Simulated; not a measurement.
**An added N started as a split pair with a N atom in β-Si3N4, 43 atoms, charge −2 (first site at 0.700, 0.670, 0.417 in fractions of the cell)**

All numbers come from an electronic-structure code (PAW, plane waves, no spin–orbit coupling) at the single k point (¼, ¼, ¼) without its symmetry partners. The atoms were relaxed with PBEsol in a fixed cell; other functionals are single points on those atoms unless said otherwise. The valence top and gap of the host come from its small cell on a dense mesh, with the band extrema sought between the mesh points, lined up by the mean potential, PBEsol gap 4.19 eV, r²SCAN gap 4.98 eV. The charge correction uses an assumed dielectric constant of 8.

Cell: a = 7.625 Å, b = 7.625 Å, c = 8.731 Å, α = 90.00°, β = 90.00°, γ = 120.00°.

Nearest atoms after relaxation, from the placed atom (for vacancies from the middle of the vacant sites): Si at 1.79 Å, Si at 1.79 Å, Si at 1.95 Å, N at 2.08 Å, N at 2.34 Å, N at 2.34 Å, Si at 2.62 Å, N at 2.87 Å.

Chemical potentials μ are those of reference phases of the elements at zero temperature by the same functional (the usual solids, diamond for C, grey Sn, and the molecules H2, N2, O2, F2, Cl2, Br2 and S8).

```tsv
functional	E(defect) − E(host) − Σ nμ + q·E_VBM (eV)	monopole (eV)	alignment (eV)	formation energy at E_F = VBM (eV)	moment (μB)	wall time, shared host
PBEsol	8.58	1.33	-0.39	9.52	1.0	11 s on NVIDIA GB300 (relaxation)
r²SCAN	9.69	1.33	-0.35	10.67	1.0	5.7 s on NVIDIA GB300
```

r²SCAN one-electron levels near the gap (the ten most localised at most), from the host's valence top, not corrected for the charge's images:

| level (eV) | spin | filling | atoms sharing it | element of the atom with most weight |
| --- | --- | --- | --- | --- |
| -0.29 | down | 1.00 | 13.1 | spread |
| -0.27 | up | 1.00 | 11.8 | N |
| -0.13 | down | 1.00 | 8.9 | N |
| -0.01 | up | 1.00 | 9.0 | N |
| 0.10 | down | 1.00 | 8.4 | N |
| 0.63 | up | 1.00 | 6.1 | N |
| 1.99 | down | 0.00 | 5.0 | N |

All elements are taken at their own reference at once; growth conditions shift these energies, within the limits that competing phases set.

One k point and a cell of this size can leave errors of several tenths of an eV in such numbers.
